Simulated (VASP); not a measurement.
# Settings for Al₂Pt: transport in the constant relaxation-time approximation

Al₂Pt, Fm-3m (no. 225), 3 atoms in the cell. PBEsol, Boltzmann transport, constant relaxation time; PAW potentials Pt, Al (PBE set). VASP 6.6.1.

Wanted: conductivity at 300 K within 3 %; Seebeck coefficient at 300 K within 1.5 uV/K.

POSCAR:
```
Al2Pt
1.0
    0.0000000000      2.9550000000      2.9550000000
    2.9550000000      0.0000000000      2.9550000000
    2.9550000000      2.9550000000      0.0000000000
Pt Al
1 2
Direct
    0.0000000000      0.0000000000      0.0000000000
    0.7500000000      0.7500000000      0.7500000000
    0.2500000000      0.2500000000      0.2500000000
```

The series start from Dense mesh (KPOINTS_ELPH): 19x19x19; TRANSPORT_NEDOS and ELPH_FERMI_NEDOS together: 501; Mesh of the SCF: 11x11x11; Cutoff ENCUT (eV): 390; ELPH_NBANDS: 11 over half the electrons; ELPH_ISMEAR: -24; PREC: Accurate; KPAR: 4. Each series keeps the choices made before it, and each single choice may use up half of a tolerance.

## Dense mesh (KPOINTS_ELPH)

| Dense mesh (KPOINTS_ELPH) | Conductivity at 300 K (S/m) | Seebeck coefficient at 300 K (uV/K) | SCF iterations |
|---|---|---|---|
| 8x8x8 | 1.21e7 | 1.2 | 14 |
| 13x13x13 | 1.28e7 | -0.3 | 14 |
| 19x19x19 | 1.28e7 | -0.1 | 14 |
| 27x27x27 | 1.29e7 | -0.2 | 14 |
| 37x37x37 (reference) | 1.29e7 | -0.1 | 14 |

Chosen: 13x13x13, the loosest value from which every tighter one stays within half of the tolerance.

## TRANSPORT_NEDOS and ELPH_FERMI_NEDOS together

| TRANSPORT_NEDOS and ELPH_FERMI_NEDOS together | Conductivity at 300 K (S/m) | Seebeck coefficient at 300 K (uV/K) | SCF iterations |
|---|---|---|---|
| 51 | 1.28e7 | -0.3 | 14 |
| 201 | 1.28e7 | -0.3 | 14 |
| 501 | 1.28e7 | -0.3 | 14 |
| 2001 | 1.28e7 | -0.3 | 14 |
| 5001 (reference) | 1.28e7 | -0.3 | 14 |

Chosen: 51.

## Mesh of the SCF

| Mesh of the SCF | Conductivity at 300 K (S/m) | Seebeck coefficient at 300 K (uV/K) | SCF iterations | Time (s) |
|---|---|---|---|---|
| 4x4x4 | 1.28e7 | -0.3 | 14 | 15 |
| 7x7x7 | 1.28e7 | -0.3 | 14 | 15 |
| 11x11x11 | 1.28e7 | -0.3 | 14 | 25 |
| 15x15x15 (reference) | 1.28e7 | -0.3 | 14 | 23 |

Chosen: 4x4x4.

## Cutoff ENCUT (eV)

| Cutoff ENCUT (eV) | Conductivity at 300 K (S/m) | Seebeck coefficient at 300 K (uV/K) | SCF iterations | Time (s) |
|---|---|---|---|---|
| 300 | 1.28e7 | -0.3 | 14 | 9.8 |
| 320 | 1.28e7 | -0.3 | 14 | 10 |
| 390 (reference) | 1.28e7 | -0.3 | 14 | 15 |

Chosen: 300.

## ELPH_NBANDS

| ELPH_NBANDS | Conductivity at 300 K (S/m) | Seebeck coefficient at 300 K (uV/K) | SCF iterations | Time (s) |
|---|---|---|---|---|
| 5 over half the electrons | 1.28e7 | -0.3 | 14 | 7.7 |
| 7 over half the electrons | 1.28e7 | -0.3 | 14 | 8.8 |
| 11 over half the electrons | 1.28e7 | -0.3 | 14 | 9.8 |
| 19 over half the electrons (reference) | 1.28e7 | -0.3 | 14 | 12 |

Chosen: 5 over half the electrons.

## ELPH_ISMEAR

| ELPH_ISMEAR | Conductivity at 300 K (S/m) | Seebeck coefficient at 300 K (uV/K) | SCF iterations | Time (s) |
|---|---|---|---|---|
| -24 | 1.28e7 | -0.3 | 14 | 7.7 |
| -15 | 1.28e7 | -0.3 | 14 | 8.1 |
| 0 | 1.28e7 | -0.3 | 14 | 7.5 |

Chosen: -24; no other choice that stays within half of the tolerance saves 30 % of the time.

## PREC

| PREC | Conductivity at 300 K (S/m) | Seebeck coefficient at 300 K (uV/K) | SCF iterations | Time (s) |
|---|---|---|---|---|
| Accurate | 1.28e7 | -0.3 | 14 | 7.7 |
| Normal | 1.28e7 | -0.3 | 14 | 5.6 |

Chosen: Accurate.

## KPAR

| KPAR | Conductivity at 300 K (S/m) | Seebeck coefficient at 300 K (uV/K) | SCF iterations | Time (s) |
|---|---|---|---|---|
| 4 | 1.28e7 | -0.3 | 14 | 7.7 |
| 1 | 1.28e7 | -0.3 | 14 | 7.0 |

Chosen: 4.

## All choices together

| Input | Conductivity at 300 K (S/m) | Seebeck coefficient at 300 K (uV/K) | Time (s) |
|---|---|---|---|
| defaults, no KPOINTS_ELPH (naive) | 9.68e6 | 2.2 | 4.6 |
| chosen settings | 1.28e7 | -0.3 | 7.7 |
| reference settings throughout | 1.29e7 | -0.1 | 201 |

The tolerance is met.

## The input

INCAR:
```
PREC = Accurate
ENCUT = 300
EDIFF = 1E-8
LREAL = F
LASPH = T
LWAVE = F
LCHARG = F
ALGO = Normal
NELM = 100
ISMEAR = 1
SIGMA = 0.1
GGA = PS
ELPH_MODE = TRANSPORT
ELPH_SCATTERING_APPROX = CRTA
TRANSPORT_RELAXATION_TIME = 1E-14
ELPH_ISMEAR = -24
ELPH_SELFEN_TEMPS = 300 500 700 900
ELPH_SELFEN_CARRIER_DEN = 0.0
TRANSPORT_NEDOS = 51
KPAR = 4
ELPH_FERMI_NEDOS = 51
ELPH_NBANDS = 13
```

KPOINTS:
```
Automatic mesh
0
Gamma
  4 4 4
  0 0 0
```

KPOINTS_ELPH:
```
Automatic mesh
0
Gamma
  13 13 13
  0 0 0
```

Commands:
```
cat potpaw_PBE.64/Pt/POTCAR potpaw_PBE.64/Al/POTCAR > POTCAR
mpirun -np 4 vasp_std > vasp.out
```

Limits: Conductivity and heat conductivity scale with the typed relaxation time, here the same at all temperatures, so the change of scattering with temperature is missing; runs without spin-orbit coupling miss its shifts and splittings of the bands, which are large with heavy elements.

The chosen input took VASP 6.6.1 7.7 s on 4 cores (AMD EPYC 7R13 (Zen 3)), a shared host.

## An input that fails: misspelt approximation

VASP's message: ELPH_SCATTERING_APPROX was not specified or recognized. Must be one or a combination of CRTA, SERTA, ERTA_TAU, ERTA_LAMBDA, MRTA_TAU or MRTA_LAMBDA.

Changes against the starting input:
```
- ELPH_SCATTERING_APPROX = CRTA
+ ELPH_SCATTERING_APPROX = CRT
```
